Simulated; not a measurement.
Theory: DFT PBE, scalar-relativistic, plane waves, PAW. Settings: cutoff 420 eV, Γ-centred meshes spaced at most about 0.3 Å⁻¹, and about 0.25 Å⁻¹ or finer for metals (2π included), Gaussian smearing. No spin polarisation.

These are static total energies at zero pressure.

Compare these two cells of SrCa2, each relaxed at this level.

A.

```
Sr Ca
1.0
    -2.01714    2.83260    6.04706
     2.01714   -2.83260    6.04706
     2.01714    2.83260   -6.04706
Sr Ca
1 2
Direct
  0.00000 0.00000 0.00000
  0.32987 0.32987 0.00000
  0.67013 0.67013 0.00000
```

B.

```
Sr Ca
1.0
     6.46534    0.00000    0.00000
    -3.23267    5.59915    0.00000
     0.00000    0.00000    3.89617
Sr Ca
1 2
Direct
  0.00000 0.00000 0.50000
  0.33333 0.66667 0.00000
  0.66667 0.33333 0.00000
```

Question: Which form is favoured at zero pressure, and by what margin per atom?

Answer: A is lower, by 44 meV/atom. A has Sr and Ca ordered on fcc sites, space group Immm (No. 71), 46.1 Å³/atom and no gap on its mesh; B has space group P6/mmm (No. 191), 47.0 Å³/atom and no gap. Counting all near atoms (those within 1.25 times the shortest distance at each site), A has Sr 12, Ca 12 and B has Sr 14, Ca 11. In A, around Sr lie 10 Ca at 3.99–4.04 Å and 2 Sr at 4.03 Å; around Ca lie 7 Ca at 3.98–4.12 Å and 5 Sr at 3.99–4.04 Å. In B, Sr is surrounded by 2 Sr at 3.90 Å and 12 Ca at 4.21 Å; Ca has 5 Ca at 3.73–3.90 Å and 6 Sr at 4.21 Å. Both come from invented guesses.

Cells relaxed within their symmetry can be saddle points.
